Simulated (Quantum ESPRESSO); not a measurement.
The system is Ni2C, a slab with vacuum.

```
Ni C
1.0
     2.49200    0.00000    0.00000
    -1.24600    2.15814    0.00000
     0.00000    0.00000   21.05200
Ni C
4 2
Direct
  0.00000 0.00000 0.30876
  0.33333 0.66667 0.40538
  0.66667 0.33333 0.50200
  0.00000 0.00000 0.59861
  0.00000 0.00000 0.69124
  0.33333 0.66667 0.69124
```

The cell was built by a generator and needn't be a form met in nature.

Base run:

* Program: Quantum ESPRESSO 7.5
* Functional: rev-vdW-DF2
* Potentials or basis: SSSP 1.3 efficiency PBE
* Cutoff: 748 eV
* Density cutoff: 5987 eV
* k mesh: 10 × 10 × 1
* Occupations: cold, width 0.15 eV
* Spin: collinear spin, ferromagnetic start
* Starting moments: [1.0, 1.0, 1.0, 1.0, 0.0, 0.0] μB

Its results: band gap on the k mesh none (metal or under the smearing width); net moment -0.63 μB per cell; site moments Ni +0.65, -0.12, -0.62, -0.51; C +0.01, -0.03 μB; largest force 1.174 eV/Å.

Question: The run is repeated on the same cell with these changes: functional from rev-vdW-DF2 to LDA; potentials or basis from SSSP 1.3 efficiency PBE to PseudoDojo 0.4.1 SR LDA standard; cutoff from 748 eV to 1333 eV; density cutoff from 5987 eV to 5333 eV. What comes out?

Answer: Band gap on the k mesh none (metal or under the smearing width); net moment 2.43 μB per cell; site moments Ni +0.66, +0.70, +0.64, +0.47; C -0.01, +0.02 μB; largest force 0.966 eV/Å.

Caveats: the potentials were made for another functional, which shifts forces and pressure (some runs).

Not every run made on this cell is shown here.

Wall time of the runs with 6 atoms in the input: LDA single point, 10 min on one thread of AMD EPYC 7R43 (Zen 3); rev-vdW-DF2 single point, 39 min on one thread of Intel Xeon Platinum 8375C (Ice Lake). Launch command: `OMP_NUM_THREADS=1 pw.x -in pw.in > pw.out`. Each time covers all that its run computed. The hosts were shared with other jobs.
